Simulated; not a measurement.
The calculation used DFT PBE, scalar-relativistic, plane waves, PAW. All cells share a 420 eV cutoff and Γ-centred k meshes spaced at most about 0.3 Å⁻¹ (about 0.25 or finer for metals, 2π included). No spin polarisation in the final relaxations.

Each of these unrelaxed guesses is relaxed in cell and atoms within its symmetry. A guess keeps its type if space group and coordination stay and the shape of the cell changes little (axis ratios within about 15 %, angles within 6°); the volume may change.

1. CaBr2

```
Ca Br
1.0
     5.19219    0.00000    0.00000
    -2.59609    4.49657    0.00000
     0.00000    0.00000    8.21253
Ca Br
2 4
Direct
  0.00000 0.00000 0.25000
  0.00000 0.00000 0.75000
  0.33333 0.66667 0.45400
  0.66667 0.33333 0.95400
  0.33333 0.66667 0.04600
  0.66667 0.33333 0.54600
```

2. Si

```
Si
1.0
    -1.55073    1.55073    5.24744
     1.55073   -1.55073    5.24744
     1.55073    1.55073   -5.24744
Si
4
Direct
  0.79200 0.79200 0.00000
  0.54200 0.04200 0.50000
  0.20800 0.20800 0.00000
  0.95800 0.45800 0.50000
```

Question: Which guesses survive the relaxation?

Answer: Guess 2 keeps its type.

```csv
guess,kept,start group,end group,V start (Å³/atom),V end,"b/a and c/a, end over start",nearest neighbours start,nearest neighbours end
1,no,P6_3/mmc,P6_3/mmc,32.0,37.1,"1.00, 2.34","Br 7, Ca 12","Br 3, Ca 6"
2,yes,I4_1/amd,I4_1/amd,12.6,15.7,"1.00, 0.91",Si 6,Si 6
```

Neighbours count within 15 % of an atom's shortest distance; end groups are read at 0.02 Å (0.05 Å in metals).

Weakly bound directions are ill-defined at this level, which has no dispersion term (CaBr2 P6_3/mmc). Cells relaxed within their symmetry can be saddle points.

Cost: of two of the runs behind this (PBE cell relaxation; inputs of 4 to 6 atoms), the shorter took 11 s of wall time and the longer 2.9 min, on one thread of Arm Neoverse V1 or Arm Neoverse V2. Launch command of the longer: `dft run input.yaml --threads 1 --pin off --max-ram 2560MiB --backend cpu --events-out ev --progress --plain --runs-dir out`. The hosts were shared with other jobs. The program was a development build.
